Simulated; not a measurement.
# InP: the cost of one run

Program: an electronic-structure code. Level of theory: DFT HSE06, scalar-relativistic, plane waves, PAW, and further levels as typed in the inputs. These are calculated values, not measurements.

## (1) Starting point

It takes space group P6_3mc (No. 186, hexagonal). Conventional cell: a = 4.153 Å, b = 4.153 Å, c = 6.838 Å, α = 90.00°, β = 90.00°, γ = 120.00°. In (site symmetry 3m) is surrounded by 4 P at 2.55 to 2.56 Å. P (site symmetry 3m) has 4 In at 2.55 to 2.56 Å as nearest neighbours.

As a file:

```xyz
4
Lattice="4.1526 0.0000 0.0000 -2.0763 3.5962 0.0000 0.0000 0.0000 6.8380" Properties=species:S:1:pos:R:3 pbc="T T T"
In    0.0000    2.3975    0.0033
In    2.0763    1.1987    3.4223
P     0.0000    2.3975    2.5610
P     2.0763    1.1987    5.9800
```

## (2) Single point: InP, no spin

It takes the final geometry of an earlier run.

The input, input.yaml:

```yaml
crystal:
  lattice:
    - [4.1525628, 0.0, 0.0]
    - [-2.0762814, 3.5962248756, 0.0]
    - [0.0, 0.0, 6.83802]
  atoms:
    - { symbol: In, position: [0.3333333333, 0.6666666667, 0.0004830798] }
    - { symbol: In, position: [0.6666666667, 0.3333333333, 0.5004830798] }
    - { symbol: P, position: [0.3333333333, 0.6666666667, 0.3745169202] }
    - { symbol: P, position: [0.6666666667, 0.3333333333, 0.8745169202] }
scf:
  occupations: { method: gaussian, width: 0.01 }
output:
  eigenvalues: true
hamiltonian:
  xc: hse06
kpoints:
  mp_grid: { grid: [6, 6, 4] }
```

Launch:

```bash
dft run input.yaml --threads 8 --pin off --max-ram 16384MiB --backend cpu --events-out ev --progress --plain --runs-dir out
```

What time and memory should one allow on 8 threads of Arm Neoverse N1, shared host?

About 21 s, with a peak of 2.8 GiB.
